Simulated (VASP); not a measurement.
# B9HN10 in VASP: notebook, part 2 of 2

VASP 6.6.1. Earlier steps stand in the parts before.

### 4 Single point, PBEsol

File INCAR:

```
SYSTEM = B9HN10
PREC = Accurate ; ENCUT = 520
EDIFF = 1E-7 ; ISMEAR = -1
SIGMA = 0.05 ; LREAL = Auto
LASPH = .True. ; NELM = 100
ALGO = Fast ; ISIF = 2
LWAVE = .False. ; LCHARG = .False.
GGA = PS ; NBANDS = 55
```

File KPOINTS:

```
Automatic mesh
0
Gamma
  2 2 1
  0 0 0
```

File POSCAR:

```
B9HN10
1.0
    7.5300000000      0.0000000000      0.0000000000
   -3.7650000000      6.5211710000      0.0000000000
    0.0000000000      0.0000000000     13.0000000000
B N H
9 10 1
Direct
   -0.0104549381      0.0004447054      0.0722384615
   -0.0127718164      0.3262757563      0.0706153846
   -0.0171230139      0.6579186468      0.0740153846
    0.3236551850      0.0043090420      0.1078615385
    0.3208050438      0.3301094236      0.0744692308
    0.3235888286      0.6546676970      0.0751076923
    0.6540999481     -0.0029289218      0.0791538462
    0.6545655747      0.3264751070      0.0765846154
    0.6516866242      0.6655246427      0.0749769231
    0.2082295025      0.1086768005      0.0821000000
    0.2105423272      0.4386942161      0.0615692308
    0.2065572729      0.7618263652      0.0917076923
    0.5458750622      0.1134765520      0.0762769231
    0.5481309125      0.4427425688      0.0729461538
    0.5416287524      0.7700304132      0.0831153846
    0.8807248260      0.1091521753      0.0690076923
    0.8753278342      0.4429265848      0.0715000000
    0.8768444758      0.7760262689      0.0706846154
    0.2452715844      0.8555365286      0.1966461538
    0.3627297138      0.8396958154      0.2282615385
```

Potentials or basis: VASP PAW PBE potentials, release 64 (B, N, H).

Command:

```bash
cat potpaw_PBE.64/B/POTCAR potpaw_PBE.64/N/POTCAR potpaw_PBE.64/H/POTCAR > POTCAR
mpirun -np 1 vasp_std > vasp.out
```

OUTCAR:

```text
SYSTEM = B9HN10
   PREC = Accurate
   ENCUT = 520
   EDIFF = 1E-7
   ISMEAR = -1
   LREAL = Auto
   LASPH = .True.
   NELM = 100
   ISIF = 2
   GGA = PS

 ion  position               nearest neighbor table
   1  0.990  0.000  0.072-  16 1.42  10 1.43  18 1.46
   2  0.987  0.326  0.071-  16 1.42  11 1.46  17 1.49
   3  0.983  0.658  0.074-  17 1.40  18 1.46  12 1.48
   4  0.324  0.004  0.108-  10 1.47  13 1.51  19 1.51  12 1.60
   5  0.321  0.330  0.074-  11 1.44  10 1.45  14 1.48
   6  0.324  0.655  0.075-  11 1.42  15 1.43  12 1.48
   7  0.654  0.997  0.079-  13 1.47  15 1.48  16 1.48
   8  0.655  0.326  0.077-  13 1.39  17 1.44  14 1.45
   9  0.652  0.666  0.075-  15 1.40  14 1.45  18 1.47
  10  0.208  0.109  0.082-   1 1.43   5 1.45   4 1.47
  11  0.211  0.439  0.062-   6 1.42   5 1.44   2 1.46
  12  0.207  0.762  0.092-   3 1.48   6 1.48  19 1.50   4 1.60
  13  0.546  0.113  0.076-   8 1.39   7 1.47   4 1.51
  14  0.548  0.443  0.073-   8 1.45   9 1.45   5 1.48
  15  0.542  0.770  0.083-   9 1.40   6 1.43   7 1.48
  16  0.881  0.109  0.069-   2 1.42   1 1.42   7 1.48
  17  0.875  0.443  0.072-   3 1.40   8 1.44   2 1.49
  18  0.877  0.776  0.071-   3 1.46   1 1.46   9 1.47
  19  0.245  0.856  0.197-  20 1.03  12 1.50   4 1.51
  20  0.363  0.840  0.228-  19 1.03

  LATTYP: Found a hexagonal cell.
 ALAT       =     7.5300000000
 C/A-ratio  =     1.7264276228

  Lattice vectors:

 A1 = (   7.5300000000,   0.0000000000,   0.0000000000)
 A2 = (  -3.7650000000,   6.5211710000,   0.0000000000)
 A3 = (   0.0000000000,   0.0000000000,  13.0000000000)

Analysis of symmetry for initial positions (statically):
=====================================================================
 Subroutine PRICEL returns:
 Original cell was already a primitive cell.

 Routine SETGRP: Setting up the symmetry group for a
 hexagonal supercell.

 Subroutine GETGRP returns: Found  1 space group operations
 (whereof  1 operations were pure point group operations)
 out of a pool of 24 trial point group operations.

The static configuration has the point symmetry C_1 .

Analysis of symmetry for dynamics (positions and initial velocities):
=====================================================================
 Subroutine PRICEL returns:
 Original cell was already a primitive cell.

 Routine SETGRP: Setting up the symmetry group for a
 hexagonal supercell.

 Subroutine GETGRP returns: Found  1 space group operations
 (whereof  1 operations were pure point group operations)
 out of a pool of 24 trial point group operations.

The dynamic configuration has the point symmetry C_1 .

 Subroutine INISYM returns: Found  1 space group operations
 (whereof  1 operations are pure point group operations),
 and found     1 'primitive' translations

----------------------------------------------------------------------------------------

                                     Primitive cell

  volume of cell :     638.3574

  direct lattice vectors                    reciprocal lattice vectors
[... 74 lines left out ...]
 ===========================================

 Found      4 irreducible k-points:

 Following reciprocal coordinates:
            Coordinates               Weight
  0.000000  0.000000  0.000000      1.000000
  0.500000  0.000000  0.000000      1.000000
  0.000000  0.500000  0.000000      1.000000
  0.500000  0.500000  0.000000      1.000000
   k-points           NKPTS =      4   k-points in BZ     NKDIM =      4   number of bands    NBANDS=     55
   number of dos      NEDOS =    301   number of ions     NIONS =     20
   total plane-waves  NPLWV = 307328
   dimension x,y,z NGX =    56 NGY =   56 NGZ =   98
   dimension x,y,z NGXF=   112 NGYF=  112 NGZF=  196
   ions per type =               9  10   1
   NGX,Y,Z   is equivalent  to a cutoff of  12.36, 12.36, 12.53 a.u.
   NGXF,Y,Z  is equivalent  to a cutoff of  24.73, 24.73, 25.06 a.u.
 SYSTEM =  B9HN10
   PREC   = accura    normal or accurate (medium, high low for compatibility)
   ISTART =      0    job   : 0-new  1-cont  2-samecut
   ICHARG =      2    charge: 1-file 2-atom 10-const
   ISPIN  =      1    spin polarized calculation?
   LNONCOLLINEAR =      F non collinear calculations
   LSORBIT =      F    spin-orbit coupling
   LASPH  =      T    aspherical Exc in radial PAW
   ENCUT  =  520.0 eV  38.22 Ry    6.18 a.u.  14.00 14.00 24.17*2*pi/ulx,y,z
   NELM   =    100;   NELMIN=  2; NELMDL= -5     # of ELM steps
   EDIFF  = 0.1E-06   stopping-criterion for ELM
   LREAL  =      T    real-space projection
   EDIFFG = 0.1E-05   stopping-criterion for IOM
   NSW    =      0    number of steps for IOM
   IBRION =     -1    ionic relax: 0-MD 1-quasi-New 2-CG
   NFREE  =      0    steps in history (QN), initial steepest desc. (CG)
   ISIF   =      2    stress and relaxation
   ISYM   =      2    0-nonsym 1-usesym 2-fastsym
   POTIM  = 0.5000    time-step for ionic-motion
   TEBEG  =    0.0;   TEEND  =   0.0 temperature during run
   PSTRESS=    0.0 pullay stress
   NELECT =      78.0000    total number of electrons
   NUPDOWN=      -1.0000    fix difference up-down
   EMIN   =  10.00;   EMAX   =-10.00  energy-range for DOS
   EFERMI =   0.00;   METHOD = LEGACY
   ISMEAR =    -1;   SIGMA  =   0.05  broadening in eV -4-tet -1-fermi 0-gaus
   EFERMI_NEDOS =   21; number of points for ismear=-14 and -15
   IALGO  =     68    algorithm
   IMIX   =      4    mixing-type and parameters
     AMIX     =   0.40;   BMIX     =  1.00
     AMIX_MAG =   1.60;   BMIX_MAG =  1.00
  volume/ion in A,a.u.               =      31.92       215.39
  Fermi-wavevector in a.u.,A,eV,Ry     =   0.812366  1.535149  8.979008  0.659938
  Thomas-Fermi vector in A             =   1.921895
   LORBIT       =      0    0 simple, 1 ext, 2 COOP (PROOUT), +10 PAW based schemes
   GGA     = PS    functional components
   LHFCALC =     F    Hartree Fock is set to
   AEXX    =    0.0000 exact exchange contribution
   IVDW    =     0    specifies the selected vdW correction
   LEPSILON=     F    determine dielectric tensor
   LRPA    =     F    only Hartree local field effects (RPA)
 non-spin polarized calculation
 RMM-DIIS sequential band-by-band and
  energy-cutoff  :      520.00
  volume of cell :      638.36
 maximum number of plane-waves:     17178
   NGX = 29   NGY = 29   NGZ = 49

 number of electron      77.9999994 magnetization

 Free energy of the ion-electron system (eV)
  ---------------------------------------------------
  ext. energy  EPLUGINS =         0.00000000
  ---------------------------------------------------
  free energy    TOTEN  =      -173.44674378 eV

  energy without entropy =     -173.44674378  energy(sigma->0) =     -173.44674378

 E-fermi :  -2.0785     XC(G=0):  -3.4422

 val. band max:       -3.3155801618   @ k =   0.0000   0.5000   0.0000
 cond. band min:       0.0767527164   @ k =   0.0000   0.5000   0.0000
 fundamental gap:      3.3923328783
 Fermi energy:        -2.0785320855

 k-point     1 :       0.0000    0.0000    0.0000
  band No.  band energies     occupation
      1     -23.1601      2.00000
      2     -21.0535      2.00000
      3     -19.7839      2.00000
      4     -19.6267      2.00000
      5     -19.4804      2.00000
      6     -19.2471      2.00000
[... 205 lines left out ...]
     50       3.5254      0.00000
     51       3.7157      0.00000
 [bands above 51 left out]

------------------------ aborting loop because EDIFF is reached ----------------------------------------

  FORCE on cell =-STRESS in cart. coord.  units (eV):
  Direction    XX          YY          ZZ          XY          YZ          ZX
  --------------------------------------------------------------------------------------
  -------------------------------------------------------------------------------------
  Total        0.1268206      2.7447777      0.6083394     -0.9140655      1.1403982      0.0406314
  in kB        0.3182999      6.8889629      1.5268367     -2.2941614      2.8622211      0.1019784
  external PRESSURE =       2.9113665 kB  Pullay stress =       0.0000000 kB

 VOLUME and BASIS-vectors are now :
 -----------------------------------------------------------------------------
  energy-cutoff  :      520.00
  volume of cell :      638.36
      direct lattice vectors                 reciprocal lattice vectors
     7.530000000  0.000000000  0.000000000     0.132802125  0.076673346  0.000000000
    -3.765000000  6.521171000  0.000000000     0.000000000  0.153346692  0.000000000
     0.000000000  0.000000000 13.000000000     0.000000000  0.000000000  0.076923077

 POSITION                                       TOTAL-FORCE (eV/Angst)
 -----------------------------------------------------------------------------------
      7.44960      0.00290      0.93910         1.225329     -0.877631      0.393481
      6.20540      2.12770      0.91800        -0.606457      1.384158     -0.611098
      4.92400      4.29040      0.96220        -1.278600      0.762318      0.415077
      2.42090      0.02810      1.40220         0.288965      0.054224     -0.361187
      1.17280      2.15270      0.96810         1.364729     -0.788362     -0.560666
     -0.02820      4.26920      0.97640        -0.491404      0.146442      0.047516
[... 12 lines left out ...]
     -1.37420      5.57910      2.55640         0.066929      0.737342      0.928007
     -0.43010      5.47580      2.96740        -0.136841     -0.192962     -0.066242
 -----------------------------------------------------------------------------------
    total drift:                               -0.005307     -0.004761      0.000360

  FREE ENERGIE OF THE ION-ELECTRON SYSTEM (eV)
  ---------------------------------------------------
  free  energy   TOTEN  =      -173.4467437839 eV

  energy  without entropy=     -173.4467437839  energy(sigma->0) =     -173.44674378
```

Run time: 5.3 min. Hardware: 1 thread of Intel Xeon Platinum 8488C (Sapphire Rapids), shared host; peak memory 0.71 GiB.

Results:

| Property | Result |
| --- | --- |
| Free energy | -173.4467 eV |
| Largest force | 2.841 eV/Å |
| Band gap on the k mesh | 3.39 eV, direct |

Forces on the atoms (eV/Å):
```
B    1.225 -0.878  0.393
B   -0.606  1.384 -0.611
B   -1.279  0.762  0.415
B    0.289  0.054 -0.361
B    1.365 -0.788 -0.561
B   -0.491  0.146  0.048
B   -0.156  0.639 -0.634
B   -0.638  1.706 -0.772
B    2.562 -1.218 -0.155
N   -0.244  0.913 -0.187
N   -0.408  0.078  0.521
N    0.165 -0.077 -0.814
N    0.948 -2.462  1.033
N   -1.483 -0.111  0.520
N   -0.968  1.646 -0.154
N   -1.954 -0.660  0.383
N    1.531 -1.494  0.015
N    0.212 -0.186  0.058
N    0.067  0.737  0.928
H   -0.137 -0.193 -0.066
```

Caveat: the k mesh is coarse (spacing up to 0.48 Å⁻¹), so the values aren't converged; the PAW data sets were made with another functional, which shifts forces and pressure a little. As with any semilocal functional, this PBEsol gap is likely too small.

### 5 Single point, PBEsol

File INCAR:

```
SYSTEM = B9HN10
  PREC = Accurate
  ENCUT = 520
  EDIFF = 1E-6
  ISMEAR = -1
  SIGMA = 0.05
  LREAL = Auto
  LASPH = .TRUE.
  NELM = 100
  ALGO = Fast
  ISIF = 2
  LWAVE = .FALSE.
  LCHARG = .TRUE.
  GGA = PS
  LELF = .TRUE.
  LVHAR = .TRUE.
  NBANDS = 55
```

File KPOINTS:

```
Automatic mesh
0
G
  2 2 1
  0 0 0
```

File POSCAR:

```
B9HN10
1.0
    7.5300000000      0.0000000000      0.0000000000
   -3.7650000000      6.5211710000      0.0000000000
    0.0000000000      0.0000000000     13.0000000000
B N H
9 10 1
Direct
   -0.0125014473      0.0009200802      0.0755461538
   -0.0138073780      0.3270731591      0.0622461538
   -0.0201097160      0.6518921218      0.0788461538
    0.3259382410      0.0026068938      0.1064230769
    0.3138230918      0.3256010309      0.0675000000
    0.3300872276      0.6595901258      0.0800384615
    0.6588615969     -0.0051984529      0.0775538462
    0.6471749045      0.3203259047      0.0671461538
    0.6519985958      0.6638378291      0.0777923077
    0.2078440813      0.1078793977      0.0789769231
    0.2106450896      0.4417151459      0.0627538462
    0.2033830862      0.7640038883      0.0932538462
    0.5488372764      0.1099189087      0.0792000000
    0.5403534754      0.4418224886      0.0733846154
    0.5486210163      0.7761796156      0.0881538462
    0.8789763787      0.1048584679      0.0688461538
    0.8724150531      0.4365166931      0.0663846154
    0.8777205956      0.7722539403      0.0716076923
    0.2555525266      0.8762843360      0.2021538462
    0.3605604193      0.8410145969      0.2290076923
```

Command:

```bash
cat potpaw_PBE.64/B/POTCAR potpaw_PBE.64/N/POTCAR potpaw_PBE.64/H/POTCAR > POTCAR
mpirun -np 1 vasp_std > vasp.out
```

Run time: 4.9 min. Hardware: 1 thread of Intel Xeon Platinum 8488C (Sapphire Rapids), shared host; peak memory 0.71 GiB.

It converged, with:

- Free energy: -173.3747 eV
- Largest force: 3.417 eV/Å
- Band gap on the k mesh: 3.28 eV, direct

Forces on the atoms (eV/Å):
```
B    2.683 -2.106 -0.201
B   -0.182  0.417  0.637
B   -1.326  1.041 -0.481
B   -0.371  0.737 -0.225
B    1.756  0.109  0.655
B   -1.625 -0.311 -0.139
B   -1.223  1.457  0.160
B   -0.341  2.540  0.605
B    2.404 -1.036 -0.339
N   -0.176  0.356 -0.260
N   -0.578  0.256 -0.067
N    1.551 -0.267  0.542
N    0.369 -2.115 -0.266
N    0.141 -0.836 -0.422
N   -1.151 -0.289 -0.262
N   -1.679  1.267 -0.312
N    0.489 -0.667 -0.340
N   -0.595  0.098  0.754
N   -0.806 -0.636 -0.483
H    0.660 -0.014  0.445
```

Levels at points of the mesh, in eV from the valence-band top:
| k point | band 37 | band 38 | band 39 | band 40 | band 41 | band 42 |
| --- | --- | --- | --- | --- | --- | --- |
| (0.00, 0.00, 0.00) | -1.06 | -0.26 | -0.07 | 3.65 | 4.17 | 4.55 |
| (0.50, 0.00, 0.00) | -1.32 | -0.79 | -0.15 | 3.61 | 4.58 | 5.03 |
| (0.00, 0.50, 0.00) | -1.25 | -0.89 | 0.00 | 3.28 | 4.60 | 4.99 |
| (0.50, 0.50, 0.00) | -1.11 | -0.82 | -0.31 | 3.63 | 4.53 | 4.75 |

Caveat: the k mesh is coarse (spacing up to 0.48 Å⁻¹), so the values aren't converged; the PAW data sets were made with another functional, which shifts forces and pressure a little. PBEsol gaps usually lie below the measured ones, often by a third to a half.
